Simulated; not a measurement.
Level of theory: DFT PBE, scalar-relativistic, plane waves, PAW. Settings of the last relaxation (12-atom cell): 420 eV, 6×6×2 k points, Gaussian smearing of 0.02 eV, no spin polarisation.

Formation energies are uncorrected and refer to the elements' standard structures at the same level.

**Question.** Suggest a trial structure for a hexagonal semiconductor made of Mg, Te and Zn, with a gap near 1.4 eV, a formation energy near −0.73 eV/atom and about 33 Å³ per atom, in a cell of 12 atoms.

**Answer.** Mg2ZnTe3, space group P6_3mc (No. 186). Mg on its first site has 4 Te at 2.79–2.83 Å; Mg on its second site has 4 Te at 2.79–2.82 Å; Zn has 4 Te at 2.68–2.74 Å; Te on its first site has 1 Zn at 2.68 Å and 3 Mg at 2.79 Å; 2 more sites not described.

```cif
data_structure
_symmetry_space_group_name_H-M 'P 1'
_symmetry_Int_Tables_number 1
_cell_length_a 4.5165
_cell_length_b 4.5165
_cell_length_c 22.3067
_cell_angle_alpha 90.000
_cell_angle_beta 90.000
_cell_angle_gamma 120.000
_cell_volume 394.06
loop_
_atom_site_label
_atom_site_type_symbol
_atom_site_fract_x
_atom_site_fract_y
_atom_site_fract_z
_atom_site_occupancy
Mg1 Mg 0.33333 0.66667 0.33744 1
Mg2 Mg 0.33333 0.66667 0.66637 1
Mg3 Mg 0.66667 0.33333 0.16637 1
Mg4 Mg 0.66667 0.33333 0.83744 1
Zn1 Zn 0.33333 0.66667 0.00190 1
Zn2 Zn 0.66667 0.33333 0.50190 1
Te1 Te 0.33333 0.66667 0.12223 1
Te2 Te 0.33333 0.66667 0.46433 1
Te3 Te 0.33333 0.66667 0.79273 1
Te4 Te 0.66667 0.33333 0.29273 1
Te5 Te 0.66667 0.33333 0.62223 1
Te6 Te 0.66667 0.33333 0.96433 1
```

| Item | Value |
| --- | --- |
| Volume per atom | 32.84 Å³ |
| Density | 4.19 g/cm³ |
| Formation energy | −0.727 eV/atom |
| Gap on the 6×6×2 mesh of the 12-atom cell | 1.41 eV |

It was reached by relaxing an invented guess, and it needn't be the stable form of this composition. The answer needn't be unique; the calculation gave this one.

Spin–orbit coupling, which can matter for Te, is left out. Kohn–Sham gaps at this level usually fall short of measured ones. The missing spin–orbit coupling can work the other way here. The reference form of Te is held partly by dispersion forces, which this level lacks. A structure relaxed within its symmetry needn't be a true minimum.

Wall times with 12 atoms in the input, where recorded: PBE single point, 20 s; PBE cell relaxation (2 runs), 2 to 3.7 min each. They ran on one thread of Intel Xeon Platinum 8259CL (Skylake/Cascade Lake). Launch command: `dft run input.yaml --threads 1 --pin off --max-ram 2560MiB --backend cpu --events-out ev --progress --plain --runs-dir out`. This isn't a like-for-like benchmark. The hosts were shared, so the times are rough. The program was a development build.
